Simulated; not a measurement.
input.yaml

```yaml
crystal:
  lattice:
    - [3.5414036408, 0.0, 0.0]
    - [-1.7707018204, 3.066945518, 0.0]
    - [0.0, 0.0, 11.8511779078]
  atoms:
    - { symbol: Pr, position: [0.0, 0.0, 1.0], spin: 2.276, spin_axis: [0, 0, 1] }
    - { symbol: Pr, position: [0.0, 0.0, 0.5], spin: 2.276, spin_axis: [0, 0, 1] }
    - { symbol: Pr, position: [0.3333333333, 0.6666666667, 0.75], spin: -2.297, spin_axis: [0, 0, 1] }
    - { symbol: Pr, position: [0.6666666667, 0.3333333333, 0.25], spin: -2.297, spin_axis: [0, 0, 1] }
hamiltonian:
  xc: pbe
  pseudopotentials:
    kind: paw_fr
    paw:
      Pr: "pseudopotentials/Pr.paw"
basis:
  ecutwfc: 420
  fft_grid_basis: typed
kpoints:
  mp_grid: { grid: [10, 10, 3], shift: [0, 0, 0] }
magnetization:
  noncollinear: true
  spin_orbit: true
scf:
  occupations: { method: fermi_dirac, width: 0.05 }
```

Terminal output

```
band count auto-derived: 118, from the close of a first SCF at 64 (N_el = 52.0; filled up to band 52; 64 by the electrons, moments and atoms)
Engine: dft, x86_64-unknown-linux-gnu
Pseudopotentials: kind: paw_fr
Pseudopotential: Pr, paw_fr, valence charge 13, recommended cutoff 420 eV (normal) 
Functional definition: PBE
  parameter kappa = 0.804
  parameter beta = 0.06672455060314922
  exchange = pbe_x(kappa = kappa, mu = beta*pi^2/3)
  correlation = pbe_c(beta = beta)
Crystal: 4 atoms, lattice volume = 128.719 Å³
Basis set: ecut = 420 eV, 2493 PW (Γ)
Bands: 64, of which v1, the nominal top of the filled ones, is band 52 counted from 1 (51 counted from 0)
Symmetry: 12 space group operations + 12 with time reversal
Magnetic group: BNS 194.270 (UNI 1500), of the structure as read, at distance tolerance 5.0e-5 Å
k-points: 28 of 300 (time reversal used)
Projection manifold: j_resolved (fully-relativistic pseudo-atomic orbitals)
Non-local potential: Pr, projectors of the file, l = 0: 3, l = 1: 4, l = 2: 4, l = 3: 6
PAW form: soft (Blöchl's): semilocal exchange-correlation on the pseudo side does not see the compensation charge
PAW one-centre angular grid: Pr, 590 points (default); XC on 64 Gauss nodes
Initial density: superposition of atomic densities (chi_scale 0.1, normalization cell)
Starting moments: Σ|m| = 9.146 μB on 4 of 4 sites
Initial wavefunctions: pseudopotential atomic-orbital guess
Functional: x = pbe(κ = 0.804, μ = 0.2195149727645171), c = pbe(β = 0.06672455060314922)
SCF iter   1: F=—  HF=-27762.352155 eV  |F-HF|=—  |Δ(HF+E_count)|=         —  Δρ=1.41e-1  dr2=2.92e0  dr2_m=5.84e0  ethr=3.10e-3  |M|=3.51e-1 ∫|m|=7.78e0 μB  |m|>n=0.0e0 m-floor=0.0e0 τ_xc=1.3e-14 mc-row=0.0e0  β_m=0.30  ⟨swp⟩=4.9  Hψ=10603  notcnv=0
spin=Noncollinear: Kerker preconditioning applied to the charge; magnetization (m_x, m_y, m_z) channels mix plain (no charge-response kernel on spin).
SCF iter   2: F=—  HF=-27763.533871 eV  |F-HF|=—  |Δ(HF+E_count)|=    1.18e0  Δρ=2.66e-1  dr2=9.05e1  dr2_m=2.09e1  ethr=3.10e-3  |M|=5.15e0 ∫|m|=1.04e1 μB  |m|>n=0.0e0 m-floor=0.0e0 τ_xc=2.4e-3 mc-row=0.0e0  β_m=0.30  ⟨swp⟩=4.1  Hψ=5146  notcnv=0
SCF iter   3: F=—  HF=-27765.895072 eV  |F-HF|=—  |Δ(HF+E_count)|=    2.36e0  Δρ=3.70e-1  dr2=2.48e2  dr2_m=4.03e1  ethr=3.10e-3  |M|=8.65e0 ∫|m|=1.07e1 μB  |m|>n=0.0e0 m-floor=0.0e0 τ_xc=7.1e-3 mc-row=0.0e0  β_m=0.30  ⟨swp⟩=3.7  Hψ=6570  notcnv=1
SCF iter   4: F=—  HF=-27763.474651 eV  |F-HF|=—  |Δ(HF+E_count)|=    2.42e0  Δρ=1.80e-1  dr2=5.84e1  dr2_m=9.57e0  ethr=3.10e-3  |M|=5.10e0 ∫|m|=9.87e0 μB  |m|>n=0.0e0 m-floor=0.0e0 τ_xc=5.6e-3 mc-row=0.0e0  β_m=0.30  ⟨swp⟩=7.9  Hψ=5805  notcnv=0  defer=8
SCF iter   5: F=—  HF=-27775.945866 eV  |F-HF|=—  |Δ(HF+E_count)|=    1.25e1  Δρ=4.98e-1  dr2=4.73e2  dr2_m=7.30e1  ethr=3.10e-3  |M|=1.12e1 ∫|m|=1.26e1 μB  |m|>n=0.0e0 m-floor=0.0e0 τ_xc=5.8e-3 mc-row=0.0e0  β_m=0.30  ⟨swp⟩=7.4  Hψ=13481  notcnv=2
...
  k-point 1: bands = ["-22.9915", "-22.9869", "-22.9865", "-22.9819", "-22.0220", "-22.0188", "-22.0158", "-22.0127", "-6.6743", "-6.6737", "-6.5623", "-6.5619", "-6.2273", "-6.2271", "-6.1411", "-6.1406", "-3.9160", "-3.9119", "-3.7676", "-3.7631", "-3.4673", "-3.4622", "-3.4613", "-3.4559", "-3.2586", "-3.2531", "-3.0316", "-3.0262", "-2.6631", "-2.6620", "-2.6566", "-2.6552", "9.7133", "9.7253", "10.2701", "10.2823", "11.2605", "11.2608", "11.2843", "11.2861", "12.4654", "12.5046", "12.5145", "12.5351", "12.5460", "12.5715", "12.5751", "12.5955", "12.8903", "12.9009", "12.9009", "12.9074", "13.1316", "13.1414", "13.1415", "13.1472", "13.5886", "13.5956", "13.6019", "13.6044", "13.6843", "13.6901", "13.6949", "13.7007", "13.7696", "13.7700", "13.7853", "13.7913", "13.8091", "13.8893", "14.0931", "14.1562", "14.2224", "14.2643", "14.2969", "14.3002", "14.3044", "14.3089", "14.3281", "14.3311", "14.3411", "14.3542", "14.3754", "14.4064", "14.4118", "14.4238", "14.4320", "14.4346", "14.5318", "14.5512", "14.5821", "14.5931", "14.6511", "14.6632", "14.7175", "14.7269", "14.7289", "14.7356", "14.7401", "14.7911", "14.7990", "14.8019", "14.8273", "14.8361", "14.8727", "14.9565", "14.9651", "15.0658", "15.0966", "15.2297", "15.2381", "15.2428", "15.2617", "15.3089", "15.3791", "15.3843", "15.4579", "15.5298"]
  k-point 2: bands = ["-22.9781", "-22.9731", "-22.9697", "-22.9647", "-22.0094", "-22.0063", "-21.9982", "-21.9950", "-6.7257", "-6.7251", "-6.5119", "-6.5093", "-6.3283", "-6.3265", "-6.1542", "-6.1536", "-3.9885", "-3.9860", "-3.6277", "-3.6226", "-3.6209", "-3.6003", "-3.5603", "-3.5370", "-3.4314", "-3.4262", "-2.9901", "-2.9824", "-2.7505", "-2.7494", "-2.7443", "-2.7422", "9.7930", "9.8055", "10.9875", "11.0062", "11.4569", "11.4686", "11.5120", "11.5170", "12.3792", "12.4766", "12.4878", "12.4923", "12.5269", "12.5494", "12.5655", "12.6038", "12.8790", "12.8836", "12.9044", "12.9083", "13.1202", "13.1206", "13.1447", "13.1478", "13.3352", "13.5304", "13.5618", "13.5648", "13.5928", "13.5992", "13.6449", "13.6561", "13.6579", "13.6655", "13.6695", "13.6798", "13.6911", "13.6954", "13.9573", "14.0190", "14.0425", "14.0675", "14.0949", "14.1346", "14.1385", "14.2107", "14.3043", "14.3351", "14.3487", "14.3813", "14.4094", "14.4188", "14.4193", "14.4787", "14.4822", "14.4871", "14.4924", "14.5158", "14.5343", "14.5562", "14.5678", "14.5772", "14.5861", "14.5893", "14.6549", "14.6713", "14.6933", "14.7726", "14.8153", "14.8192", "14.9211", "14.9386", "14.9601", "14.9606", "15.1517", "15.1564", "15.1898", "15.2398", "15.3402", "15.4376", "15.4548", "15.5173", "15.5677", "15.6430", "15.6719", "15.7243"]
  k-point 27: bands = ["-22.8077", "-22.8076", "-22.8028", "-22.8026", "-21.8396", "-21.8396", "-21.8364", "-21.8363", "-6.9837", "-6.9801", "-6.9699", "-6.9649", "-6.5930", "-6.5918", "-6.5755", "-6.5731", "-4.5281", "-4.5213", "-4.4565", "-4.4503", "-4.0557", "-4.0413", "-3.8820", "-3.8737", "-3.6857", "-3.6559", "-3.5203", "-3.4939", "-3.4881", "-3.4584", "-3.4256", "-3.3836", "11.8539", "11.8581", "11.8707", "11.8842", "12.2660", "12.3703", "12.5547", "12.5992", "12.6325", "12.6932", "12.7144", "12.7532", "12.7897", "12.8275", "12.8790", "12.8971", "12.9282", "12.9474", "12.9786", "13.0000", "13.0657", "13.0774", "13.1305", "13.1580", "13.2367", "13.2580", "13.2839", "13.3056", "13.3193", "13.3454", "13.3602", "13.3702", "13.3769", "13.3990", "13.4272", "13.4409", "13.5005", "13.5073", "13.5233", "13.5278", "13.5774", "13.6127", "13.6467", "13.6878", "14.0117", "14.0626", "14.0810", "14.0920", "14.0941", "14.1448", "14.1653", "14.1886", "14.2151", "14.2544", "14.2935", "14.3068", "14.3228", "14.3427", "14.3685", "14.4122", "14.5038", "14.5344", "14.5873", "14.6712", "14.7082", "14.7394", "14.8624", "14.8676", "14.9243", "14.9377", "14.9465", "14.9555", "15.0762", "15.0918", "15.2011", "15.2255", "15.2316", "15.2455", "15.2717", "15.2980", "16.0454", "16.1520", "16.2386", "16.2710", "16.9762", "17.1166"]
```

With an open f shell the SCF can settle in more than one state.

Timing: the run behind this (4 atoms in its input) took 4.2 min (wall time) on 4 threads (processor not recorded). The program was a development build.
